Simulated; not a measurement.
## Nb started on a Mg site in zincblende MgS, 64 atoms, charge +3

All numbers come from an electronic-structure code (PAW, plane waves, no spin–orbit coupling) at the single k point (¼, ¼, ¼) without its symmetry partners. The atoms were relaxed with PBEsol in a fixed cell; other functionals are single points on those atoms unless said otherwise. The valence top and gap of the host come from its small cell on a dense mesh, with the band extrema sought between the mesh points, lined up by the mean potential, PBEsol gap 3.32 eV, HSE06 gap 4.56 eV. The charge correction uses an assumed dielectric constant of 8.

Relaxed structure:

```cif
data_structure
_symmetry_space_group_name_H-M 'P 1'
_symmetry_Int_Tables_number 1
_cell_length_a 11.3031
_cell_length_b 11.3031
_cell_length_c 11.3031
_cell_angle_alpha 90.000
_cell_angle_beta 90.000
_cell_angle_gamma 90.000
_cell_volume 1444.07
loop_
_atom_site_label
_atom_site_type_symbol
_atom_site_fract_x
_atom_site_fract_y
_atom_site_fract_z
_atom_site_occupancy
Mg1 Mg 0.99949 0.99994 0.00005 1
Mg2 Mg 0.99953 0.99995 0.49984 1
Mg3 Mg 0.99941 0.50000 0.99986 1
Mg4 Mg 0.99982 0.49981 0.50006 1
Mg5 Mg 0.49956 0.99992 0.99990 1
Mg6 Mg 0.49949 0.99998 0.49989 1
Mg7 Mg 0.49961 0.49997 0.00013 1
Mg8 Mg 0.24832 0.24871 0.99988 1
Mg9 Mg 0.24156 0.24180 0.49123 1
Mg10 Mg 0.24818 0.75128 0.00039 1
Mg11 Mg 0.24131 0.75836 0.50890 1
Mg12 Mg 0.75072 0.24870 0.00009 1
Mg13 Mg 0.75783 0.24180 0.50859 1
Mg14 Mg 0.75075 0.75128 0.99989 1
Mg15 Mg 0.75780 0.75806 0.49148 1
Mg16 Mg 0.24826 0.99969 0.24862 1
Mg17 Mg 0.24816 0.00017 0.75119 1
Mg18 Mg 0.24138 0.49127 0.24180 1
Mg19 Mg 0.24138 0.50889 0.75850 1
Mg20 Mg 0.75071 0.00007 0.24875 1
Mg21 Mg 0.75077 0.99999 0.75110 1
Mg22 Mg 0.75798 0.50871 0.24189 1
Mg23 Mg 0.75780 0.49124 0.75811 1
Mg24 Mg 0.99943 0.24876 0.24863 1
Mg25 Mg 0.99984 0.24860 0.75123 1
Mg26 Mg 0.99963 0.75106 0.24882 1
Mg27 Mg 0.99934 0.75133 0.75133 1
Mg28 Mg 0.49083 0.24179 0.24174 1
Mg29 Mg 0.50821 0.24177 0.75830 1
Mg30 Mg 0.50831 0.75819 0.24198 1
Mg31 Mg 0.49071 0.75828 0.75835 1
Nb1 Nb 0.49974 0.49935 0.49974 1
S1 S 0.12474 0.12512 0.12515 1
S2 S 0.12508 0.12544 0.62534 1
S3 S 0.12488 0.62542 0.12547 1
S4 S 0.12350 0.62452 0.62460 1
S5 S 0.62503 0.12541 0.12543 1
S6 S 0.62390 0.12411 0.62435 1
S7 S 0.62411 0.62446 0.12415 1
S8 S 0.61604 0.61712 0.61704 1
S9 S 0.37507 0.37554 0.12395 1
S10 S 0.38216 0.38321 0.61748 1
S11 S 0.37416 0.87455 0.12546 1
S12 S 0.37516 0.87621 0.62457 1
S13 S 0.87414 0.37444 0.12537 1
S14 S 0.87574 0.37550 0.62452 1
S15 S 0.87442 0.87482 0.12529 1
S16 S 0.87418 0.87468 0.62557 1
S17 S 0.37508 0.12385 0.37539 1
S18 S 0.37397 0.12538 0.87459 1
S19 S 0.38241 0.61715 0.38353 1
S20 S 0.37519 0.62462 0.87643 1
S21 S 0.87417 0.12544 0.37435 1
S22 S 0.87444 0.12521 0.87487 1
S23 S 0.87574 0.62436 0.37585 1
S24 S 0.87399 0.62561 0.87449 1
S25 S 0.12362 0.37545 0.37545 1
S26 S 0.12501 0.37443 0.87464 1
S27 S 0.12500 0.87451 0.37440 1
S28 S 0.12475 0.87489 0.87498 1
S29 S 0.61721 0.38248 0.38227 1
S30 S 0.62400 0.37570 0.87601 1
S31 S 0.62416 0.87600 0.37574 1
S32 S 0.62523 0.87462 0.87449 1
```

Chemical potentials μ are those of reference phases of the elements at zero temperature by the same functional (the usual solids, diamond for C, grey Sn, and the molecules H2, N2, O2, F2, Cl2, Br2 and S8).

```csv
functional,E(defect) − E(host) − Σ nμ + q·E_VBM (eV),monopole (eV),alignment (eV),formation energy at E_F = VBM (eV),moment (μB),"wall time, shared host"
PBEsol,-2.82,2.03,-0.14,-0.93,0 (no spin),4.8 s on NVIDIA GB200 (relaxation)
HSE06,-4.64,2.03,-0.06,-2.67,0 (no spin),16 s on NVIDIA GB200
```

How does the monopole term follow by hand for this cubic cell?

q²·α·e²/(4πε₀)/(2εL) with the Madelung constant α = 2.837 and e²/4πε₀ = 14.40 eV·Å: 9 × 2.837 × 14.40 / (2 × 8 × 11.303) = 2.03 eV.

HSE06 one-electron levels near the gap (the ten most localised at most), from the host's valence top, not corrected for the charge's images:

| level (eV) | spin | filling | atoms sharing it | element of the atom with most weight |
| --- | --- | --- | --- | --- |
| -0.07 | both | 2.00 | 10.3 | S |
| -0.07 | both | 2.00 | 25.1 | spread |
| -0.07 | both | 2.00 | 25.6 | spread |
| 0.08 | both | 2.00 | 23.9 | spread |
| 0.08 | both | 2.00 | 25.0 | spread |
| 2.59 | both | 0.00 | 2.8 | Nb |
| 2.59 | both | 0.00 | 2.8 | Nb |
| 3.57 | both | 0.00 | 3.9 | Nb |
| 3.60 | both | 0.00 | 3.8 | Nb |
| 3.61 | both | 0.00 | 3.8 | Nb |

All elements are taken at their own reference at once; growth conditions shift these energies, within the limits that competing phases set.

The runs had no spin; a d shell or close levels can favour a state with a moment.

One k point and a cell of this size can leave errors of several tenths of an eV in such numbers.
